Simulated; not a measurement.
An input:

```yaml
crystal:
  lattice:
    - [0.0, 1.9360622002, 1.9360622002]
    - [1.9360622002, 0.0, 1.9360622002]
    - [1.9360622002, 1.9360622002, 0.0]
  atoms:
    - { symbol: Ir, position: [0.0, 0.0, 0.0] }
hamiltonian:
  xc: pbe
  pseudopotentials:
    kind: paw_fr
    paw:
      Ir: "pseudopotentials/Ir.paw"
basis:
  ecutwfc: 420
  fft_grid_basis: typed
kpoints:
  mp_grid: { grid: [14, 14, 14], shift: [0, 0, 0] }
magnetization:
  noncollinear: true
  spin_orbit: true
scf:
  occupations: { method: fermi_dirac, width: 0.1 }
```

Output

```
Engine: dft, x86_64-unknown-linux-gnu
Pseudopotentials: kind: paw_fr
Pseudopotential: Ir, paw_fr, valence charge 17, recommended cutoff 420 eV (normal) 
Functional definition: PBE
  parameter kappa = 0.804
  parameter beta = 0.06672455060314922
  exchange = pbe_x(kappa = kappa, mu = beta*pi^2/3)
  correlation = pbe_c(beta = beta)
non-collinear run that drives no moment, with spin-orbit: no starting moment large enough to seed its density (crystal.atoms[].spin), no starting occupations that ask for one, no magnetisation constraint and no magnetic field, so the semilocal B_xc is pinned to zero
Crystal: 1 atoms, lattice volume = 14.514 Å³
Basis set: ecut = 420 eV, 283 PW (Γ)
Bands: 26, of which v1, the nominal top of the filled ones, is band 17 counted from 1 (16 counted from 0)
Symmetry: 48 space group operations + 48 with time reversal
Magnetic group: BNS 225.117 (UNI 1619), of the structure as read, at distance tolerance 2.4e-5 Å
k-points: 104 of 2744
Projection manifold: j_resolved (fully-relativistic pseudo-atomic orbitals)
Non-local potential: Ir, projectors of the file, l = 0: 3, l = 1: 4, l = 2: 4, l = 3: 2
PAW form: soft (Blöchl's): semilocal exchange-correlation on the pseudo side does not see the compensation charge
PAW one-centre angular grid: Ir, 590 points (default); XC on 64 Gauss nodes
Initial density: superposition of atomic densities (chi_scale 0.1, normalization cell)
Initial wavefunctions: pseudopotential atomic-orbital guess
Functional: x = pbe(κ = 0.804, μ = 0.2195149727645171), c = pbe(β = 0.06672455060314922)
SCF iter   1: F=—  HF=-11967.265316 eV  |F-HF|=—  |Δ(HF+E_count)|=         —  Δρ=4.75e-2  dr2=2.36e-1  dr2_m=0.00e0 (ungated)  ethr=3.10e-3  |M|=0.00e0 ∫|m|=0.00e0 μB  |m|>n=0.0e0 m-floor=0.0e0 τ_xc=0.0e0  β_m=0.30  ⟨swp⟩=6.0  Hψ=6385  notcnv=0  defer=62
SCF iter   2: F=—  HF=-11967.202280 eV  |F-HF|=—  |Δ(HF+E_count)|=   6.30e-2  Δρ=2.56e-2  dr2=4.44e-2  dr2_m=0.00e0 (ungated)  ethr=1.39e-3  |M|=0.00e0 ∫|m|=0.00e0 μB  |m|>n=0.0e0 m-floor=0.0e0 τ_xc=0.0e0  β_m=0.41  ⟨swp⟩=2.2  Hψ=2131  notcnv=0  defer=272
SCF iter   3: F=—  HF=-11967.190875 eV  |F-HF|=—  |Δ(HF+E_count)|=   1.14e-2  Δρ=9.27e-3  dr2=2.68e-3  dr2_m=0.00e0 (ungated)  ethr=2.61e-4  |M|=0.00e0 ∫|m|=0.00e0 μB  |m|>n=0.0e0 m-floor=0.0e0 τ_xc=0.0e0  β_m=0.65  ⟨swp⟩=2.0  Hψ=1906  notcnv=0  defer=272
SCF iter   4: F=—  HF=-11967.190396 eV  |F-HF|=—  |Δ(HF+E_count)|=   4.79e-4  Δρ=4.23e-4  dr2=2.06e-5  dr2_m=0.00e0 (ungated)  ethr=1.57e-5  |M|=0.00e0 ∫|m|=0.00e0 μB  |m|>n=0.0e0 m-floor=0.0e0 τ_xc=0.0e0  β_m=0.76  ⟨swp⟩=1.2  Hψ=1283  notcnv=0  defer=272
SCF iter   5: F=—  HF=-11967.190391 eV  |F-HF|=—  |Δ(HF+E_count)|=   5.33e-6  Δρ=6.60e-5  dr2=1.66e-7  dr2_m=0.00e0 (ungated)  ethr=1.21e-7  |M|=0.00e0 ∫|m|=0.00e0 μB  |m|>n=0.0e0 m-floor=0.0e0 τ_xc=0.0e0  β_m=0.84  ⟨swp⟩=2.3  Hψ=1957  notcnv=0  defer=272
SCF iter   6: F=-11967.190391 eV  HF=-11967.190391 eV  |F-HF|=4.93e-10  |Δ(HF+E_count)|=   5.14e-8  Δρ=5.23e-6  dr2=1.42e-9  dr2_m=0.00e0 (ungated)  ethr=5.88e-10  |M|=0.00e0 ∫|m|=0.00e0 μB  |m|>n=0.0e0 m-floor=0.0e0 τ_xc=0.0e0  ⟨swp⟩=2.0  Hψ=2665  notcnv=0
SCF 1 converged in 6 iterations: F = -11967.190391 eV  dr2 = 1.42e-9
SCF converged after 6 iterations
Magnetization: |M| = 0.0000 μB,  M = (+0.0000, +0.0000, +0.0000) μB
Absolute magnetization: 0.0000 μB (∫|m|)
  site 0: m = (+0.0000, +0.0000, +0.0000) μB, |m| = 0.0000 μB  (R = 1.13 Å)
Free energy (F): -11967.190391 eV
Harris-Foulkes:  -11967.190391 eV  (|F-HF|=4.93e-10)
Internal energy: -11967.155950 eV  (E = F + TS)
E sigma→0 (E₀):  -11967.173171 eV
Entropy (-TS):   -0.034441 eV (-34.441 meV/atom)
Fermi energy:    25.003870 eV
--- Per-component energies (eV) ---
  E_band       = -98.739647
  E_kinetic    = 621.685819
  E_local      = -1090.061159  (includes V_loc(G=0)·N_el)
  E_nonlocal   = 64.362578
  E_hartree    = 416.952921
  E_xc         = -267.621614
  E_vxc        = -299.750668  (∫ρ·V_xc dr)
  E_paw        = -9248.724648  (= ΣΔE_a)
  E_vpaw       = -228.882844  (= ΣTr[D̂ρ^β])
  E_aug_tail   = 0.000059  (compensation charges beyond the density's cutoff)
  E_ewald      = -2463.749906
  E_smearing   = -0.034441  (= −TS)
  E_closure    = 0.000000  (closes the sum)
  Σ components = -11967.190391   (vs F -11967.190391, Δ=0.00e0)
```

The run behind this needed 3.7 s on one thread (processor not recorded). The program was a development build.
